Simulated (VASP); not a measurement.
# W: self-consistent run

W, I4/mmm (no. 139), 1 atom in the cell. RevPBE; PAW potentials W_sv (PBE set).

What the run is for: stress.

## Input

INCAR:
```
ALGO = Normal ; EDIFF = 1E-8
ENCUT = 590 ; GGA = RE
GGA_COMPAT = F ; ISIF = 2
ISMEAR = 1 ; LASPH = T
LCHARG = F ; LREAL = F
LWAVE = F ; NBANDS = 25
NELM = 120 ; PREC = Accurate
SIGMA = 0.05
```

KPOINTS:
```
Automatic mesh
0
Gamma
  23 23 23
  0 0 0
```

POSCAR:
```
W
1.0
   -1.5823450000      1.5823450000      1.5665215500
    1.5823450000     -1.5823450000      1.5665215500
    1.5823450000      1.5823450000     -1.5665215500
W
1
Direct
    0.0000000000      0.0000000000      0.0000000000
```

Commands:
```
cat potpaw_PBE.64/W_sv/POTCAR > POTCAR
mpirun -np 1 vasp_std > vasp.out
```

## Result

- Pressure (GPa): 12.44
- Gap on the mesh (eV): 0.000
- Fermi level (eV): 11.664

VASP 6.6.1 took 264 s on 1 core (Intel Xeon Platinum 8259CL @ 2.50GHz (Skylake/Cascade Lake)), a shared host.
